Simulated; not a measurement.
A crystal relaxed with r2SCAN in a plane-wave code has space group P-4m2 (No. 115) and a = 3.340 Å, c = 4.792 Å.

| atom | site | x | y | z |
| --- | --- | --- | --- | --- |
| Ga | 1a | 0.0000 | 0.0000 | 0.0000 |
| Xx | 2g | 0.0000 | 0.5000 | 0.2199 |
| In | 1c | 0.5000 | 0.5000 | 0.5000 |

r2SCAN gives a direct gap of 0.64 eV at Γ. With HSE06 the gap is 1.37 eV and direct, at Γ. With PBE the gap is 0.32 eV and direct, at Γ. Meshes: r2SCAN 8×8×6, HSE06 6×6×4, PBE 8×8×6. r2SCAN's ε∞ is 7.2 along x and y, 7.0 along z.

**Question.** Which element is Xx?
A. N
B. Sb
C. As
D. P

**Answer.** A. Xx is N: an ordered 4-atom cell of InGaN2 on the zincblende lattice (P-4m2). Ga is surrounded by 4 N at 1.97 Å; N is surrounded by 2 Ga at 1.97 Å and 2 In at 2.14 Å; In is surrounded by 4 N at 2.14 Å.

The calculation is spin-unpolarised, and the structure need not be a phase that has been made.

No spin-orbit coupling is included; it can move band edges with weight on the heavy atoms by tenths of an eV.

The meshes of the hybrids are coarse, so their gaps aren't converged to the digits shown.

Timing: 7 timed runs behind this (inputs of 4 atoms) needed 5.8 s to 2.6 min of wall time each (median 33 s), on 2 threads (processor not recorded). Of these: PBE band structure, 5.8 s; r2SCAN single point, 11 s; PBE relaxation, 29 s; r2SCAN relaxation, 33 s; HSE06 single point, 87 s. Each time covers all that its run computed. The program was a development build.
